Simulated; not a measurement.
Level of theory: DFT PBE, scalar-relativistic, plane waves, PAW. Settings: cutoff 420 eV, Γ-centred meshes spaced at most about 0.3 Å⁻¹, and about 0.25 Å⁻¹ or finer for metals (2π included), Gaussian smearing. No spin polarisation.

These are static total energies at zero pressure.

Two forms of Ge2Sb were relaxed alike.

A.

```cif
data_structure
_symmetry_space_group_name_H-M 'Cmcm'
_symmetry_Int_Tables_number 63
_cell_length_a 6.3424
_cell_length_b 5.5694
_cell_length_c 8.4563
_cell_angle_alpha 90.000
_cell_angle_beta 90.000
_cell_angle_gamma 90.000
_cell_volume 298.70
loop_
_atom_site_label
_atom_site_type_symbol
_atom_site_symmetry_multiplicity
_atom_site_Wyckoff_symbol
_atom_site_fract_x
_atom_site_fract_y
_atom_site_fract_z
_atom_site_occupancy
Ge1 Ge 8 g 0.78796 0.84231 0.75000 1
Sb1 Sb 4 b 0.50000 0.00000 0.00000 1
```

B.

```cif
data_structure
_symmetry_space_group_name_H-M 'P6/mmm'
_symmetry_Int_Tables_number 191
_cell_length_a 4.9990
_cell_length_b 4.9990
_cell_length_c 3.0717
_cell_angle_alpha 90.000
_cell_angle_beta 90.000
_cell_angle_gamma 120.000
_cell_volume 66.48
loop_
_atom_site_label
_atom_site_type_symbol
_atom_site_symmetry_multiplicity
_atom_site_Wyckoff_symbol
_atom_site_fract_x
_atom_site_fract_y
_atom_site_fract_z
_atom_site_occupancy
Ge1 Ge 2 d 0.33333 0.66667 0.50000 1
Sb1 Sb 1 a 0.00000 0.00000 0.00000 1
```

Question: Which is lower in energy, and by how much?

Answer: A is lower, by 62 meV/atom. A has space group Cmcm (No. 63), 24.9 Å³/atom and no gap on its mesh; B has space group P6/mmm (No. 191), 22.2 Å³/atom and no gap. Counting all near atoms (for each partner element, those within 1.25 times its shortest distance or 1.15 times the sum of covalent radii, where it is the nearest in units of that sum or under 1.3; a plus sign parts groups by distance over the sum of covalent radii; the shortest distance is added where it exceeds 1.18 times the sum of covalent radii), A has Ge 7, Sb 8 and B has Ge 11 from 2.9 Å, Sb 2+12. The lower one is the more open, so pressure narrows the difference. Even the lower one lies +0.28 eV/atom against the reference forms of the elements (uncorrected), so neither is stable at this level. In A, Ge is surrounded by 3 Ge at 2.69–2.83 Å, 2 Sb at 2.93 Å and 2 Sb at 3.15 Å; Sb has 4 Ge at 2.93 Å and 4 Ge at 3.15 Å. In B, around Ge lie 3 Ge at 2.89 Å, 2 Ge at 3.07 Å and 6 Sb at 3.27 Å; around Sb lie 2 Sb at 3.07 Å and 12 Ge at 3.27 Å. Origin: A, invented, then shaken at random and relaxed again; B, invented. The lowest form computed isn't among them: it has space group P-3m1 (No. 164), 23.1 Å³/atom and lies 99 meV/atom below the best shown.

Spin–orbit coupling, which can matter for Sb, is left out. Cells relaxed within their symmetry can be saddle points. Some candidate types were left out of the draw beforehand, so a known form may be missing.
